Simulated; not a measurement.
Ligand exchange: C3H7Br + AuSH → C3H8S + AuBr

Species: C3H7Br `CCCBr`, singlet; AuSH `[SH][Au]`, singlet; C3H8S (1-propanethiol) `CCCS`, singlet; AuBr (bromogold), singlet. The partners trade Br for SH: C–Br and Au–SH bonds give way to C–SH and Au–Br.

Shapes, held fixed at every level: PBE0-D4/def2-TZVP. Flexible molecules stand in one conformer, not always the lowest. Programs: an electronic-structure code. Electronic energies: no zero-point or thermal term.

```tsv
level	kind	ΔE (kJ/mol)	less CCSD(T)/def2-TZVPP	core time (sum over the molecules)
PBE-D4/def2-TZVPP	GGA	-5.4	+5.5	28 s
r2SCAN-D4/def2-TZVPP	meta-GGA	-7.3	+3.6	54 s
PBE0-D4/def2-TZVPP	global hybrid	-15.8	-4.9	32 s
B2PLYP/def2-TZVPP	double hybrid	-11.0	-0.1	62 s
MP2/def2-TZVPP	perturbation theory	+0.1	+11.0	–
CCSD/def2-TZVPP	coupled cluster or CI	-16.2	-5.3	–
CCSD(T)/def2-TZVPP	coupled cluster or CI	-10.9	0.0	22 min
```

The highest level, CCSD(T)/def2-TZVPP, gives ΔE = -10.9 kJ/mol; the levels span -16.2 to +0.1. They disagree on the sign: 1 of 7 are positive. The column of differences is taken from that level and isn't an error. No measured value is set beside it here. T1 is large for AuSH, so single-reference values are less sure there. For atoms past krypton def2 sets carry core potentials with scalar relativity. Relativity is left out for Br unless named. Correlated rows may include outer-core shells of Au, Br, which these sets cover unevenly. Core time is wall time times threads, on shared x86 and Arm servers, and rough.

Run times: 24 timed runs behind this (inputs of 2 to 12 atoms) needed 0.65 s to 3.4 min of wall time each (median 3.3 s), on 1 to 4 threads of Arm Neoverse V2 or Intel Xeon Platinum 8488C (where recorded). Among them: PBE-D4/def2-TZVPP single point (4 runs), 0.65 to 2.6 s each on 2 to 4 threads; CCSD(T)/def2-TZVPP single point (4 runs), 4.1 s to 3.1 min each on 2 to 4 threads. This isn't a like-for-like benchmark. Some hosts were shared, and the program was a development build.
